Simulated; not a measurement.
All numbers below come from DFT PBE, scalar-relativistic, plane waves, PAW. All cells share a 420 eV cutoff and Γ-centred k meshes spaced about 0.3 Å⁻¹ or finer (0.25 for metals, 2π included). No spin polarisation.

This relaxed Na₃Re₂Te₂ cell comes from a structure search over trial cells.

```cif
data_structure
_symmetry_space_group_name_H-M 'P 1'
_symmetry_Int_Tables_number 1
_cell_length_a 5.5593
_cell_length_b 5.5593
_cell_length_c 6.9460
_cell_angle_alpha 100.204
_cell_angle_beta 100.204
_cell_angle_gamma 49.795
_cell_volume 160.80
loop_
_atom_site_label
_atom_site_type_symbol
_atom_site_fract_x
_atom_site_fract_y
_atom_site_fract_z
_atom_site_occupancy
Na1 Na 0.37011 0.37011 0.24574 1
Na2 Na 0.62989 0.62989 0.75426 1
Na3 Na 0.00000 0.00000 0.00000 1
Re1 Re 0.10755 0.10755 0.45944 1
Re2 Re 0.89245 0.89245 0.54056 1
Te1 Te 0.66578 0.66578 0.26646 1
Te2 Te 0.33422 0.33422 0.73354 1
```

Problem. Does it survive phonon and random-displacement tests?

Solution. As far as tested, yes. The phonons on a 2×2×1 q mesh of the computed 7-atom cell show no imaginary mode. (Phonon run: 8×8×6 k mesh, Gaussian smearing of 0.10 eV.) After random moves of the atoms it relaxes back. The optical modes at Γ run from 66 to 227 cm⁻¹. Around Na on a site of symmetry m lie 1 Te at 2.96 Å, 2 Re at 3.09 Å, 2 Te at 3.14 Å, 1 Re at 3.28 Å, 2 Na at 3.31 Å, 2 Re at 3.47 Å and 2 Te at 3.48–3.51 Å; Na on a site of symmetry 2/m has 2 Re at 3.16 Å, 4 Te at 3.24 Å and 4 Na at 3.31 Å; around Re lie 1 Re at 2.35 Å, 3 Te at 2.67–2.82 Å, 4 Na at 3.09–3.28 Å and 2 Na at 3.47 Å; around Te lie 3 Re at 2.67–2.82 Å, 1 Na at 2.96 Å, 4 Na at 3.14–3.24 Å and 2 Na at 3.48–3.51 Å. The phonon run warned that its eigensolver hadn't fully converged.

These runs have no spin–orbit coupling, which can matter for Re and Te. Phonons of metals hang on the k mesh and the smearing.

Wall times, where recorded: PBE cell relaxation (7 atoms), 5.5 min on one thread; PBE phonon run, 38 min on 3 threads. They ran on Arm Neoverse V1. Launch command of the longer: `dft run input.yaml --threads 3 --pin off --max-ram 7680MiB --backend cpu --events-out ev --progress --plain --runs-dir out`. This isn't a like-for-like benchmark. The hosts were shared, so the times are rough. The program was a development build.
